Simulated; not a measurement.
A crystal relaxed with r2SCAN in a PAW code has space group Amm2 (No. 38) and a = 4.241 Å, b = 8.484 Å, c = 11.993 Å.

```
atom  site       x       y       z
  Xx    2a  0.0000  0.5000  0.5001
  In    4e  0.5000  0.2512  0.7501
  In    2a  0.0000  0.5000  0.9992
  As    2b  0.5000  0.5000  0.6147
  As    4d  0.0000  0.2392  0.8804
  As    2b  0.5000  0.5000  0.1250
```

With r2SCAN the gap is 0.57 eV and direct, at Γ. The HSE06 gap is direct at Γ: 0.87 eV. With PBE the gap is 0.10 eV and direct, at Γ. Meshes: r2SCAN 6×4×4, HSE06 4×2×2, PBE 6×4×4.

Task: Which element is Xx?
A. Ga
B. B
C. Tl
D. Al

Result: D. Xx is Al: an ordered 8-atom cell of AlIn3As4 on the zincblende lattice (Amm2). Al has 4 As at 2.49–2.53 Å; In has 4 As at 2.61–2.66 Å; In has 4 As at 2.60–2.63 Å; As has 2 Al at 2.53 Å and 2 In at 2.66 Å; As has 1 Al at 2.49 Å and 3 In at 2.63–2.64 Å; As has 4 In at 2.60–2.61 Å.

The calculation is spin-unpolarised, and the structure need not be a phase that has been made.

No spin-orbit coupling is included; it can move band edges with weight on the heavy atoms by tenths of an eV.

Gaps or overlaps of about a tenth of an eV are at the limit of these meshes: between the points read a gap can be smaller or closed.

The meshes of the hybrids are coarse, so their gaps aren't converged to the digits shown.

Wall time of the runs with 8 atoms in the input: r2SCAN single point, 21 s; PBE band structure, 22 s; PBE relaxation, 40 s; r2SCAN relaxation, 84 s; HSE06 single point, 1.7 min. They ran on 4 threads of Arm Neoverse V2. Each time covers all that its run computed. The hosts were shared with other jobs. The program was a development build.
